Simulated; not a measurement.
Theory: DFT PBE, scalar-relativistic, plane waves, PAW. All cells share a 420 eV cutoff and Γ-centred k meshes spaced at most about 0.3 Å⁻¹ (about 0.25 or finer for metals, 2π included). No spin polarisation.

All energies are static (0 K, no zero-point motion).

Question: Order these relaxed structures of MgNi5Te6 by energy, lowest first, with the energy over the lowest of them.
A.

```xyz
12
Lattice="4.1501 0.0000 0.0000 0.0000 4.1501 0.0000 0.0000 0.0000 17.4227" Properties=species:S:1:pos:R:3 pbc="T T T"
Mg    0.0000    0.0000    8.7113
Ni    0.0000    0.0000   14.6913
Ni    2.0750    2.0750    0.0000
Ni    0.0000    0.0000    2.7314
Ni    2.0750    2.0750    5.4796
Ni    2.0750    2.0750   11.9431
Te    2.0750    0.0000   16.0571
Te    0.0000    2.0750    1.3656
Te    2.0750    0.0000    4.1005
Te    0.0000    2.0750    6.8525
Te    2.0750    0.0000   10.5702
Te    0.0000    2.0750   13.3222
```

B.

```xyz
12
Lattice="7.1071 0.0000 0.0000 -3.5535 6.1549 0.0000 0.0000 0.0000 5.4342" Properties=species:S:1:pos:R:3 pbc="T T T"
Mg    0.0000    0.0000    0.0000
Ni    0.0000    4.1033    2.7171
Ni    0.0000    0.0000    2.7171
Ni    3.5535    2.0516    2.7171
Ni    0.0000    4.1033    0.0000
Ni    3.5535    2.0516    0.0000
Te    2.4626    0.0000    1.4071
Te   -1.2313    2.1327    1.4071
Te    2.3222    4.0222    1.4071
Te    4.6444    0.0000    4.0271
Te    1.2313    2.1327    4.0271
Te   -2.3222    4.0222    4.0271
```

C.

```xyz
12
Lattice="4.0709 0.0000 0.0000 -2.0354 3.5255 0.0000 0.0000 0.0000 16.5894" Properties=species:S:1:pos:R:3 pbc="T T T"
Mg    0.0000    0.0000    0.0000
Ni    0.0000    0.0000    5.6719
Ni    0.0000    0.0000   10.9175
Ni    0.0000    0.0000    2.9967
Ni    0.0000    0.0000    8.2947
Ni    0.0000    0.0000   13.5927
Te    0.0000    2.3503    1.7717
Te    0.0000    2.3503    6.9707
Te    0.0000    2.3503   12.1895
Te    2.0354    1.1752    4.3999
Te    2.0354    1.1752    9.6187
Te    2.0354    1.1752   14.8177
```

Answer: C (0 meV/atom), B (40 meV/atom), A (86 meV/atom). Forms: C P-3m1; B P-31m; A P-4m2. Counting Te atoms around Mg and Ni (those within 1.25 times the shortest such distance or 1.15 times the sum of covalent radii, 1.27 where that leaves under three): C has Mg 6, Ni 6; B has Mg 6, Ni 6; A has Mg 4, Ni 4. All come from invented guesses. Shaken at random and relaxed again, C came back.

Spin–orbit coupling, which can matter for Te, is left out. A magnetic state wasn't ruled out in cells without spin, among them P-3m1. Cells without such a test can be saddle points. Some candidate types were left out of the draw beforehand, so a known form may be missing.
